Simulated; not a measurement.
All numbers below come from an electronic-structure code, DFT PBE, scalar-relativistic, plane waves, PAW. All cells share a 420 eV cutoff and Γ-centred k meshes spaced at most about 0.3 Å⁻¹ (about 0.25 or finer for metals, 2π included). No spin polarisation.

These are static total energies at zero pressure.

Compare these two cells of Ge2As, each relaxed at this level.

A.

Space group P-3m1 (No. 164). a = 3.830 Å, b = 3.830 Å, c = 4.776 Å, α = 90.00°, β = 90.00°, γ = 120.00°
| atom | site | symmetry | x | y | z |
| --- | --- | --- | --- | --- | --- |
| Ge | 2d | 3m. | 0.6667 | 0.3333 | 0.6746 |
| As | 1a | -3m. | 0.0000 | 0.0000 | 0.0000 |

B.

Space group Imma (No. 74). a = 4.793 Å, b = 11.774 Å, c = 5.052 Å, α = 90.00°, β = 90.00°, γ = 90.00°
| atom | site | symmetry | x | y | z |
| --- | --- | --- | --- | --- | --- |
| Ge | 8h | m.. | 0.0000 | 0.4141 | 0.1486 |
| As | 4e | mm2 | 0.5000 | 0.2500 | 0.6704 |

Question: Which is lower in energy, and by how much?

Answer: B is lower, by 42 meV/atom. A has the anti-cadmium iodide type, space group P-3m1 (No. 164), 20.2 Å³/atom and no gap on its mesh; B has space group Imma (No. 74), 23.8 Å³/atom and no gap. Counting As atoms around Ge (those within 1.25 times the shortest such distance or 1.15 times the sum of covalent radii), A has Ge 3 and B has Ge 1. B holds Ge–Ge nets (shortest 2.52 Å) and As–As chains (shortest 2.53 Å); in A the shortest Ge–Ge distance is 2.77 Å, near bonding range too and the shortest As–As distance is 3.83 Å. The lower one is the more open, so pressure narrows the difference. Even the lower one lies +0.11 eV/atom against the reference forms of the elements (uncorrected), so neither is stable at this level. Both come from invented guesses. The lowest form computed isn't among them: it has space group R-3m (No. 166), 25.4 Å³/atom and lies 103 meV/atom below the best shown.

In P-3m1 an odd number of electrons in the primitive cell allows no gap without spin; a larger cell or a magnetic state could open one. Cells relaxed within their symmetry can be saddle points. Some types were kept out of the candidates beforehand, so the set may lack a known form.
